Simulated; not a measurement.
Two states of EuNi2As2

```
As Ni Eu
1.0
     0.00000    3.99190    0.00000
     3.99190    0.00000    0.00000
     1.99595    1.99595   -4.79931
As Ni Eu
2 2 1
Direct
  0.37480 0.37480 0.25040
  0.62520 0.62520 0.74960
  0.75000 0.25000 0.50000
  0.25000 0.75000 0.50000
  0.00000 0.00000 0.00000
```

The numbers come from plane-wave PAW DFT: PBE, with U_eff = 3.06 eV on Eu f (atomic projectors), 420 eV, 6×6×6 Γ-centred k points, fermi-dirac occupations (width 0.0321 eV). Nothing was relaxed.

State A: Eu5 up (collinear spin). State B: no moments (no spin polarisation).

Question: Which state is lower, and how do they differ?

Answer: State A is lower by 1441.4 meV an atom at zero smearing.

```json
{"state": "A", "free energy (meV/atom)": "0.0", "largest moment in a small sphere (μB)": "6.74", "net moment (μB/cell)": "6.81", "gap on mesh (eV)": "metal", "pressure (GPa)": "14.1", "largest force (eV/Å)": "0.81"}
{"state": "B", "free energy (meV/atom)": "1441.0", "largest moment in a small sphere (μB)": "0.00", "net moment (μB/cell)": "0.00", "gap on mesh (eV)": "metal", "pressure (GPa)": "10.2", "largest force (eV/Å)": "0.74"}
```

Origin: a known structure type with other elements, at an estimated volume, so it need not be a known compound. Caveats: atoms or cell far from equilibrium; open f shell without moments.

Time and hardware: of two timed runs behind this (inputs of 5 atoms), the shorter took 56 s of wall time and the longer 3 min, on one thread (processor not recorded). The program was a development build.
